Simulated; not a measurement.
Computed with DFT PBE, scalar-relativistic, plane waves, PAW. Settings: cutoff 420 eV, Γ-centred meshes spaced at most about 0.3 Å⁻¹, and about 0.25 Å⁻¹ or finer for metals (2π included), Gaussian smearing. No spin polarisation.

Each guess is relaxed in cell and atoms at zero pressure, on a coarse mesh first where it starts far from rest and then on a converged one. The steps can't lower the symmetry of the start, but it can rise. Energies are static (0 K, no zero-point motion).

Two unrelaxed guesses for Mg₃ZnTe:

A.

```
Mg Zn Te
1.0
     4.59351    0.00000    0.00000
     0.00000    4.59351    0.00000
     0.00000    0.00000    5.57273
Mg Zn Te
3 1 1
Cartesian
  0.0000 2.2968 0.0000
  2.2968 0.0000 0.0000
  0.0000 0.0000 0.0000
  0.0000 0.0000 2.7864
  2.2968 2.2968 0.0000
```

B.

```
Mg Zn Te
1.0
     4.59574    0.00000    0.00000
     0.00000    4.59574    0.00000
     0.00000    0.00000    4.59574
Mg Zn Te
3 1 1
Direct
  0.50000 0.50000 0.00000
  0.00000 0.50000 0.50000
  0.50000 0.00000 0.50000
  0.50000 0.50000 0.50000
  0.00000 0.00000 0.00000
```

Problem. Do they relax into the same structure? If not, which is lower?

Solution. No. B ends lower, by 267 meV/atom. A: P4/mmm at 23.5 Å³/atom → P4/mmm at 36.7 Å³/atom; B: Pm-3m at 19.4 Å³/atom → Pm-3m (antiperovskite type) at 25.8 Å³/atom. Counting Mg or Zn atoms around Te (for each partner element, those within 1.25 times its shortest distance or 1.15 times the sum of covalent radii, where it is the nearest in units of that sum or under 1.3; the shortest distance is added where it exceeds 1.18 times the sum of covalent radii), the end of A has Te 4 and the end of B has Te 12 from 3.6 Å. End of A. Conventional cell: a = 5.887 Å, c = 5.291 Å. Mg on a site of symmetry mmm has 2 Mg at 2.94 Å and 2 Te at 2.94 Å; Zn is surrounded by 2 Mg at 2.65 Å; Te is surrounded by 4 Mg at 2.94 Å; 1 more site not described. End of B. Conventional cell: a = 5.054 Å. Around Mg lie 2 Zn at 2.53 Å, 4 Te at 3.57 Å and 8 Mg at 3.57 Å; Zn has 6 Mg at 2.53 Å; Te is surrounded by 12 Mg at 3.57 Å.

Ends held by symmetry can be saddle points. Spin–orbit coupling, which can matter for Te, is left out.
